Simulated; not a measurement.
# Li on Co(0001): change of the work function

Aim: the work function of Co(0001) at several coverages of Li (fcc site), and the dipole that each adsorbate carries.

Method: plane-wave DFT, PBE, built-in PAW.

Report form: the programs' logs are mostly left out.

## Step 1: Set-up

The cell holds 4 atoms: 4 Co. Its edges and angles: a = 2.510 Å, b = 2.510 Å, c = 24.107 Å, α = 90.0°, β = 90.0°, γ = 60.0°. Vacuum lies along c.

## Step 2: The clean slab

The bare slab comes first, as the zero from which every change is counted. The two lowest layers are held at bulk places and the upper ones relax. The dipole correction removes the false field that a one-sided slab makes across the periodic vacuum, so each face gets a flat vacuum level of its own.

input.yaml reads:

```yaml
crystal:
  lattice:
    - [2.51, 0.0, 0.0]
    - [1.255, 2.1737237635, 0.0]
    - [0.0, 0.0, 24.10683]
  atoms:
    - { symbol: Co, position: [0.6666666667, 0.6666666667, 0.3733381784], spin: 1.7 }
    - { symbol: Co, position: [0.0, 0.0, 0.4577793928], spin: 1.7 }
    - { symbol: Co, position: [0.6666666667, 0.6666666667, 0.5422206072], spin: 1.7 }
    - { symbol: Co, position: [0.0, 0.0, 0.6266618216], spin: 1.7 }
magnetization:
  spin_polarized: true
kpoints:
  mp_grid: { grid: [12, 12, 1] }
hamiltonian:
  xc: pbe
scf:
  occupations: { method: fermi_dirac, width: 0.1 }
  convergence: { dr2_threshold: 1.0e-08 }
efield:
  axis: 3
  dipole_correction: true
  ramp_position: 0.97
  ramp_width: 0.06
relax:
  f_tol: 0.02
  max_steps: 60
  constraints: [{ sites: [0, 1] }]
output:
  write_potential: true
  write_density: true
  volumetric_format: npy
```

The run is started by

```sh
> dft run input.yaml --threads 4 --pin off --max-ram 16384MiB --backend cpu --events-out ev --progress --plain --runs-dir out
```

The job ended after 36 s (4 threads of Arm Neoverse V1, shared host; peak memory 0.54 GiB).

Relaxation path:

| step | energy less that of the first step (eV) | largest force component (eV/Å) |
| --- | --- | --- |
| 1 | 0.0000 | 0.4887 |
| 2 | -0.0156 | 0.3161 |
| 3 | -0.0236 | 0.0611 |
| 4 | -0.0238 | 0.0066 |

Forces are held to the 6 operations that the run works with; a distortion that breaks them can't arise in this run.

The atoms that moved most (Å):

| atom | dx | dy | dz | length |
| --- | --- | --- | --- | --- |
| Co4 | 0.000 | 0.000 | -0.080 | 0.080 |
| Co3 | 0.000 | 0.000 | 0.010 | 0.010 |

Final coordinates:

```xyz
4
Lattice="2.5100 0.0000 0.0000 1.2550 2.1737 0.0000 0.0000 0.0000 24.1068" Properties=species:S:1:pos:R:3
Co    2.5100    1.4491    9.0000
Co    0.0000    0.0000   11.0356
Co    2.5100    1.4491   13.0810
Co    0.0000    0.0000   15.0264
```

This step gave:

- energy at zero smearing: -20503.1176 eV
- total moment: 6.836 μB
- site moments: 1.820, 1.758, 1.742, 1.793 μB
- work function, upper face: 4.925 eV
- work function, lower face: 4.989 eV
- dipole along the normal: 0.001909 e·Å
- step between the vacuum levels: -0.06331 eV

Running mean over 2.03561 Å of the planar mean; the ramp of the sawtooth is left out. The electron's electrostatic potential energy less the Fermi level by z:

z (Å), electron's electrostatic potential energy less the Fermi level (eV) and a bar from the least value:
```
      3.0        5.0 ##############################
      3.5        5.0 ##############################
      4.0        5.0 ##############################
      4.5        5.0 ##############################
      5.0        5.0 ##############################
      5.5        5.0 ##############################
      6.0        4.9 ##############################
      6.5        4.8 ##############################
      7.0        4.2 #############################
      7.5        1.9 ########################
      8.0       -3.5 ###############
      8.5       -8.6 #####
      9.0      -10.3 ##
      9.5      -10.5 ##
     10.0      -10.5 ##
     10.5      -10.5 ##
     11.0      -10.6 ##
     11.5      -10.5 ##
     12.0      -10.5 ##
     12.5      -10.5 ##
     13.0      -10.6 ##
     13.5      -11.1 #
     14.0      -11.5 
     14.5      -11.2 #
     15.0      -10.4 ##
     15.5       -8.8 #####
     16.0       -3.8 ##############
     16.5        1.7 ########################
     17.0        4.1 ############################
     17.5        4.7 #############################
     18.0        4.9 ##############################
     18.5        4.9 ##############################
     19.0        4.9 ##############################
     19.5        4.9 ##############################
     20.0        4.9 ##############################
     20.5        4.9 ##############################
     21.0        4.9 ##############################
```

Site moment by atom:

| atom | site moment (μB) |
| --- | --- |
| Co1 | 1.82 |
| Co2 | 1.76 |
| Co3 | 1.74 |
| Co4 | 1.79 |

The relaxation took 4 steps and lowered the energy by 0.024 eV; the largest force on the free atoms ends at 0.0066 eV/Å.

The work function of the upper face is 4.93 eV.

## Step 3: Adsorbate added, k-mesh 4×4×1, coverage 0.111 ML

System of this step: Li/Co(0001). The cell holds 37 atoms: 36 Co and 1 Li. Cell: a = 7.530 Å, b = 7.530 Å, c = 26.205 Å, α = 90.0°, β = 90.0°, γ = 60.0°. Vacuum lies along c.

The clean slab as it ended is repeated in the plane and the adsorbate is set on one face; the cell's size fixes the coverage, and the k-mesh shrinks with it to keep the sampling density about even. Adsorbate and upper layers relax, since the dipole depends on the height.

input.yaml reads:

```yaml
crystal:
  lattice:
    - [7.53, 0.0, 0.0]
    - [3.765, 6.5211712905, 0.0]
    - [0.0, 0.0, 26.2046213143]
  atoms:
    - { symbol: Co, position: [0.2222222222, 0.2222222222, 0.3434508704], spin: 1.82 }
    - { symbol: Co, position: [0.0, 0.0, 0.4211322067], spin: 1.76 }
    - { symbol: Co, position: [0.2222222222, 0.2222222222, 0.4991874126], spin: 1.74 }
    - { symbol: Co, position: [0.0, 0.0, 0.5734271412], spin: 1.79 }
    - { symbol: Co, position: [0.2222222222, 0.5555555556, 0.3434508704], spin: 1.82 }
    - { symbol: Co, position: [0.0, 0.3333333333, 0.4211322067], spin: 1.76 }
    - { symbol: Co, position: [0.2222222222, 0.5555555556, 0.4991874126], spin: 1.74 }
    - { symbol: Co, position: [0.0, 0.3333333333, 0.5734271412], spin: 1.79 }
[... 25 atom lines left out ...]
    - { symbol: Co, position: [0.6666666667, 0.6666666667, 0.4211322067], spin: 1.76 }
    - { symbol: Co, position: [0.8888888889, 0.8888888889, 0.4991874126], spin: 1.74 }
    - { symbol: Co, position: [0.6666666667, 0.6666666667, 0.5734271412], spin: 1.79 }
    - { symbol: Li, position: [0.1111111111, 0.1111111111, 0.6565491296] }
magnetization:
  spin_polarized: true
kpoints:
  mp_grid: { grid: [4, 4, 1] }
hamiltonian:
  xc: pbe
scf:
  occupations: { method: fermi_dirac, width: 0.1 }
  convergence: { dr2_threshold: 1.0e-08 }
efield:
  axis: 3
  dipole_correction: true
  ramp_position: 0.97
  ramp_width: 0.06
relax:
  f_tol: 0.02
  max_steps: 60
  constraints:
    - { sites: [0, 1, 4, 5, 8, 9, 12, 13, 16, 17, 20, 21, 24, 25, 28, 29, 32, 33] }
output:
  write_potential: true
  write_density: true
  volumetric_format: npy
```

Elapsed: 17 min, on 4 threads; peak memory 10 GiB.

Relaxation path:

| step | energy less that of the first step (eV) | largest force component (eV/Å) |
| --- | --- | --- |
| 1 | 0.0000 | 0.1199 |
| 2 | -0.0069 | 0.0835 |
| 3 | -0.0111 | 0.0144 |

Forces are held to the 6 operations that the run works with; a distortion that breaks them can't arise in this run.

The atoms that moved most (Å):

| atom | dx | dy | dz | length |
| --- | --- | --- | --- | --- |
| Li37 | 0.000 | 0.000 | -0.057 | 0.057 |
| Co20 | -0.011 | -0.006 | 0.017 | 0.021 |
| Co32 | 0.011 | -0.006 | 0.017 | 0.021 |
| Co24 | 0.000 | 0.012 | 0.017 | 0.021 |
| Co4 | -0.004 | -0.002 | -0.013 | 0.014 |
| Co16 | 0.004 | -0.002 | -0.013 | 0.014 |
| Co8 | 0.000 | 0.005 | -0.013 | 0.014 |
| Co28 | 0.000 | -0.001 | 0.011 | 0.011 |

Final coordinates:

```
Co Li
1.0
     7.53000    0.00000    0.00000
     3.76500    6.52117    0.00000
     0.00000    0.00000   26.20462
Co Li
36 1
Direct
  0.22222 0.22222 0.34345
  0.00000 0.00000 0.42113
  0.22251 0.22251 0.49896
  0.99962 0.99962 0.57292
  0.22222 0.55556 0.34345
  0.00000 0.33333 0.42113
  0.22246 0.55544 0.49948
  0.99962 0.33408 0.57292
  0.22222 0.88889 0.34345
  0.00000 0.66667 0.42113
  0.22251 0.88831 0.49896
  0.99988 0.66673 0.57385
  0.55556 0.22222 0.34345
  0.33333 0.00000 0.42113
  0.55544 0.22246 0.49948
  0.33408 0.99962 0.57292
  0.55556 0.55556 0.34345
  0.33333 0.33333 0.42113
  0.55544 0.55544 0.49948
  0.33240 0.33240 0.57409
  0.55556 0.88889 0.34345
  0.33333 0.66667 0.42113
  0.55629 0.88852 0.49909
  0.33240 0.66853 0.57409
  0.88889 0.22222 0.34345
  0.66667 0.00000 0.42113
  0.88831 0.22251 0.49896
  0.66673 0.99988 0.57385
  0.88889 0.55556 0.34345
  0.66667 0.33333 0.42113
  0.88852 0.55629 0.49909
  0.66853 0.33240 0.57409
  0.88889 0.88889 0.34345
  0.66667 0.66667 0.42113
  0.88852 0.88852 0.49909
  0.66673 0.66673 0.57385
  0.11111 0.11111 0.65437
```

Numbers from this step:

```
energy at zero smearing        : -184733.5571 eV
total moment                   : 61.11 μB
work function, upper face      : 3.113 eV
work function, lower face      : 4.970 eV
dipole along the normal        : 0.5038 e·Å
step between the vacuum levels : -1.857 eV
```

Running mean over 2.03561 Å of the planar mean; the ramp of the sawtooth is left out. Electron's electrostatic potential energy less the Fermi level against z:

| z (Å) | electron's electrostatic potential energy less the Fermi level (eV) |
| --- | --- |
| 4 | 4.97 |
| 5 | 4.96 |
| 6 | 4.91 |
| 7 | 4.19 |
| 8 | -3.47 |
| 9 | -10.3 |
| 10 | -10.5 |
| 11 | -10.5 |
| 12 | -10.5 |
| 13 | -10.6 |
| 14 | -11.5 |
| 15 | -10.4 |
| 16 | -4.26 |
| 17 | 2.65 |
| 18 | 2.90 |
| 19 | 3.08 |
| 20 | 3.11 |
| 21 | 3.11 |
| 22 | 3.11 |
| 23 | 3.11 |

Site moment by element, in μB:

| element | atoms | mean | spread (r.m.s.) | least | largest |
| --- | --- | --- | --- | --- | --- |
| Co | 36 | 1.77 | 0.04 | 1.71 | 1.82 |
| Li | 1 | -0.02 | 0.00 | -0.02 | -0.02 |

The atoms farthest from the mean of their element:

| atom | x, y, z (Å) | site moment (μB) |
| --- | --- | --- |
| Co4 | 0.00, 0.00, 15.01 | 1.71 |
| Co8 | 1.26, 2.18, 15.01 | 1.71 |
| Co16 | 2.51, 0.00, 15.01 | 1.71 |
| Co25 | 7.53, 1.45, 9.00 | 1.82 |
| Co9 | 5.02, 5.80, 9.00 | 1.82 |
| Co1 | 2.51, 1.45, 9.00 | 1.82 |
| Co29 | 8.79, 3.62, 9.00 | 1.82 |
| Co33 | 10.04, 5.80, 9.00 | 1.82 |

The relaxation took 3 steps and lowered the energy by 0.011 eV; the largest force on the free atoms ends at 0.014 eV/Å.

The covered face has 3.11 eV, -1.81 eV against the clean one; the bare back face has moved by -0.02 eV, a measure of how thin the slab is.

(Part 1 of 2 ends here.)

[Logs are printed without paths, hosts, clocks, repeated set-up lines and the standing remarks that a program may print on its own settings, such as how far it seeks lower states.]

[Hosts, paths, dates, database ids (printed as entryN), source tags and the programs' standing remarks are cut or masked in the printed files.]

[Maps of the electrostatic potential energy from the program leave out the sawtooth potential of an applied field or a dipole correction, so their vacuum need not be flat; planar profiles and work functions include it.]
